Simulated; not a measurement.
## Structure relaxation of TaTl2

Computed with an electronic-structure code, DFT PBE, scalar-relativistic, plane waves, PAW. Cutoff 420 eV, Γ-centred k mesh, Gaussian smearing, no spin polarisation in the final step.

The start puts TaTl2 on the sites of a reported Hg2Rh cell (P4/mmm, No. 123), with Ta in place of Rh, Tl in place of Hg, at a guessed volume.

```
CELL_PARAMETERS angstrom
4.81534 0.00000 0.00000
0.00000 4.81534 0.00000
0.00000 0.00000 3.17214
ATOMIC_POSITIONS crystal
Ta 0.00000 0.00000 0.00000
Tl 0.00000 0.50000 0.50000
Tl 0.50000 0.00000 0.50000
```

Cell and atoms relax at zero pressure; the relaxation can't lower the symmetry of the start. After a coarse first stage the cell is made exact in the group found at 0.06 Å.

Energies over the elements count from the elements' standard structures at the same level, with no empirical corrections.

Q: Describe the relaxed structure.

A: It keeps P4/mmm (No. 123). Conventional cell: a = 5.179 Å, c = 2.991 Å. Around Ta lie 8 Tl at 2.99 Å and 2 Ta at 2.99 Å; Tl has 4 Ta at 2.99 Å, 2 Tl at 2.99 Å and 4 Tl at 3.66 Å.

Space group P4/mmm (No. 123). a = 5.179 Å, b = 5.179 Å, c = 2.991 Å, α = 90.00°, β = 90.00°, γ = 90.00°
```json
{"atom": "Ta", "site": "1a", "symmetry": "4/mmm", "x": "0.0000", "y": "0.0000", "z": "0.0000"}
{"atom": "Tl", "site": "2e", "symmetry": "mmm.", "x": "0.0000", "y": "0.5000", "z": "0.5000"}
```

Q: What are its volume, energy, density and gap?

A: The volume per atom is 26.74 Å³. The density is 12.21 g/cm³, the energy over the elements is 0.49 eV/atom and the gap on the 10×10×16 mesh is 0 eV (a metal).

The final run used a 10×10×16 mesh on its 3-atom cell and 0.10 eV smearing. The k mesh leaves about 4 meV/atom of noise in metals. Spin–orbit coupling is left out. Symmetry constrained the relaxation, so the result can be a saddle point. The steps took of the order of 110 core-seconds in all.

Cost: 3 runs of about 1.8 core-minutes in all, on Arm Neoverse V2 (shared hosts).